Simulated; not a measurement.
Trial structure of Al2InN3, not yet relaxed:

```
CELL_PARAMETERS angstrom
-1.72825 1.72825 7.33233
1.72825 -1.72825 7.33233
1.72825 1.72825 -7.33233
ATOMIC_POSITIONS crystal
Al 0.66667 0.66667 0.00000
Al 0.33333 0.33333 0.00000
In 0.00000 0.00000 0.00000
N 0.16667 0.16667 0.00000
N 0.83333 0.83333 0.00000
N 0.50000 0.50000 0.00000
```

Level of theory: DFT PBE, scalar-relativistic, plane waves, PAW. Plane waves to 420 eV, a k mesh through Γ of 8×8×8 on the computed 6-atom cell and Gaussian smearing (0.10 eV); no spin polarisation.

Formation energies are uncorrected and refer to the elements' standard structures at the same level (N₂ as a molecule).

Question: Estimate its pressure, forces and energy as it stands.

Answer: The pressure is -33.3 GPa (the mean over three directions, positive in compression), the largest force is 0.82 eV/Å, and the energy is +0.24 eV/atom against the elements. The shortest distance is 2.44 Å.

Question: Is it a good guess?

Answer: A rough one: relaxing gains about 0.69 eV/atom in 13 ionic steps and ends at −0.458 eV/atom on the finer mesh. The symmetry stays I4/mmm (No. 139). The volume per atom shrinks by 30.1 %, from 14.6 to 10.2 Å³. The shortest distance goes from 2.44 Å (Al–N and In–N) to 1.96 Å (Al–N). Conventional cell: a = 3.076 Å, c = 12.953 Å. Al has 1 N at 1.96 Å and 5 N at 2.18–2.24 Å; around In lie 6 N at 2.17–2.28 Å; N on a site of symmetry 4mm is surrounded by 1 Al at 1.96 Å, 4 Al at 2.18 Å and 1 In at 2.28 Å; 1 more site not described.

The last run used a 12×12×12 mesh for its 6-atom cell and Gaussian smearing of 0.02 eV. The relaxation can't lower the symmetry of the start, and the grade says only how near the guess is to its own end. A structure relaxed within its symmetry needn't be a true minimum. Another cell of Al2InN3 relaxed alike, in I-4m2, lies 0.34 eV/atom lower, so this cell isn't the stable form at this level.

Wall time of the runs with 6 atoms in the input, where recorded: PBE single point (2 runs), 4.8 to 24 s each; PBE cell relaxation (3 runs), 44 to 89 s each. They ran on one thread of Arm Neoverse V2. Launch command: `dft run input.yaml --threads 1 --pin off --max-ram 2560MiB --backend cpu --events-out ev --progress --plain --runs-dir out`. The times give a sense of scale, and aren't a controlled comparison. The hosts were shared, so the times are rough. The program was a development build.
